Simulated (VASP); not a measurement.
**Mg2ZnO3: density of states with PBE**

Crystal: Mg2ZnO3.

```
Mg Zn O
1.0
    -1.51428    2.13770    4.53559
     1.51428   -2.13770    4.53559
     1.51428    2.13770   -4.53559
Mg Zn O
2 1 3
Direct
  0.33437 0.33437 0.00000
  0.66563 0.66563 0.00000
  0.00000 0.00000 0.00000
  0.17155 0.67155 0.50000
  0.82845 0.32845 0.50000
  0.50000 0.00000 0.50000
```

The cell was built by a generator and needn't be a form met in nature.

```
Program                 : VASP 6.6.1
Task                    : density of states
Functional              : PBE
Potentials or basis     : VASP PAW PBE potentials, release 64 (Mg, Zn, O)
Cutoff                  : 520 eV
k mesh                  : 10 × 10 × 10
Occupations             : gaussian, width 0.03 eV
Spin                    : no spin polarisation
k mesh for the DOS      : 15 × 15 × 15
Occupations for the DOS : tetrahedron
Further INCAR settings  : ALGO = Normal; EDIFF = 1e-07; NBANDS = 26
```

| Property | Result |
| --- | --- |
| Valence electrons inside the program's atomic spheres | Mg 0.38; Zn 10.71; O 5.05 |

Levels at points of the mesh, in eV from the valence-band top:
```csv
k point,band 14,band 15,band 16,band 17,band 18,band 19,band 20,band 21
"(0.00, 0.00, 0.00)",-0.71,-0.63,-0.63,-0.61,2.68,8.88,9.14,9.95
```

States per cell in windows of 0.5 eV (zero at the valence-band top; states under -8 eV left out):
| from (eV) | total | Zn3_d | O6_p | O4_p | O5_p | Zn3_s | Zn3_p |
| --- | --- | --- | --- | --- | --- | --- | --- |
| -8.0 | 0.00 | 0.00 | 0.00 | 0.00 | 0.00 | 0.00 | 0.00 |
| -7.5 | 0.00 | 0.00 | 0.00 | 0.00 | 0.00 | 0.00 | 0.00 |
| -7.0 | 0.00 | 0.00 | 0.00 | 0.00 | 0.00 | 0.00 | 0.00 |
| -6.5 | 0.00 | 0.00 | 0.00 | 0.00 | 0.00 | 0.00 | 0.00 |
| -6.0 | 0.51 | 0.15 | 0.07 | 0.03 | 0.03 | 0.05 | 0.00 |
| -5.5 | 3.19 | 1.67 | 0.25 | 0.20 | 0.20 | 0.09 | 0.02 |
| -5.0 | 4.87 | 3.45 | 0.20 | 0.22 | 0.22 | 0.04 | 0.03 |
| -4.5 | 2.90 | 1.93 | 0.12 | 0.15 | 0.15 | 0.07 | 0.04 |
| -4.0 | 1.41 | 0.59 | 0.16 | 0.12 | 0.12 | 0.03 | 0.04 |
| -3.5 | 2.21 | 0.75 | 0.21 | 0.26 | 0.26 | 0.02 | 0.05 |
| -3.0 | 1.74 | 0.37 | 0.26 | 0.23 | 0.23 | 0.02 | 0.03 |
| -2.5 | 1.82 | 0.17 | 0.33 | 0.32 | 0.32 | 0.02 | 0.04 |
| -2.0 | 2.92 | 0.15 | 0.64 | 0.56 | 0.56 | 0.01 | 0.06 |
| -1.5 | 2.67 | 0.14 | 0.64 | 0.54 | 0.54 | 0.00 | 0.04 |
| -1.0 | 2.19 | 0.27 | 0.32 | 0.52 | 0.52 | 0.00 | 0.02 |
| -0.5 | 1.63 | 0.29 | 0.30 | 0.35 | 0.35 | 0.00 | 0.01 |
| 0.0 | 0.01 | 0.00 | 0.00 | 0.00 | 0.00 | 0.00 | 0.00 |
| 0.5 | 0.00 | 0.00 | 0.00 | 0.00 | 0.00 | 0.00 | 0.00 |
| 1.0 | 0.00 | 0.00 | 0.00 | 0.00 | 0.00 | 0.00 | 0.00 |
| 1.5 | 0.00 | 0.00 | 0.00 | 0.00 | 0.00 | 0.00 | 0.00 |
| 2.0 | 0.00 | 0.00 | 0.00 | 0.00 | 0.00 | 0.00 | 0.00 |
| 2.5 | 0.01 | 0.00 | 0.00 | 0.00 | 0.00 | 0.00 | 0.00 |
| 3.0 | 0.04 | 0.00 | 0.00 | 0.00 | 0.00 | 0.01 | 0.00 |
| 3.5 | 0.07 | 0.00 | 0.00 | 0.01 | 0.01 | 0.01 | 0.00 |
| 4.0 | 0.11 | 0.00 | 0.01 | 0.01 | 0.01 | 0.02 | 0.00 |
| 4.5 | 0.20 | 0.00 | 0.01 | 0.02 | 0.02 | 0.05 | 0.00 |
| 5.0 | 0.31 | 0.00 | 0.02 | 0.03 | 0.03 | 0.08 | 0.01 |
| 5.5 | 0.50 | 0.00 | 0.03 | 0.04 | 0.04 | 0.16 | 0.01 |
| 6.0 | 0.41 | 0.00 | 0.04 | 0.03 | 0.03 | 0.11 | 0.02 |
| 6.5 | 0.50 | 0.00 | 0.04 | 0.02 | 0.02 | 0.06 | 0.05 |
| 7.0 | 0.41 | 0.00 | 0.02 | 0.02 | 0.02 | 0.02 | 0.04 |
| 7.5 | 0.78 | 0.00 | 0.05 | 0.04 | 0.04 | 0.06 | 0.08 |

It took 8.1 min on 4 MPI ranks on Intel(R) Xeon(R) Platinum 8375C CPU @ 2.90GHz (Ice Lake) (shared host), peak memory 0.8 GiB a rank.
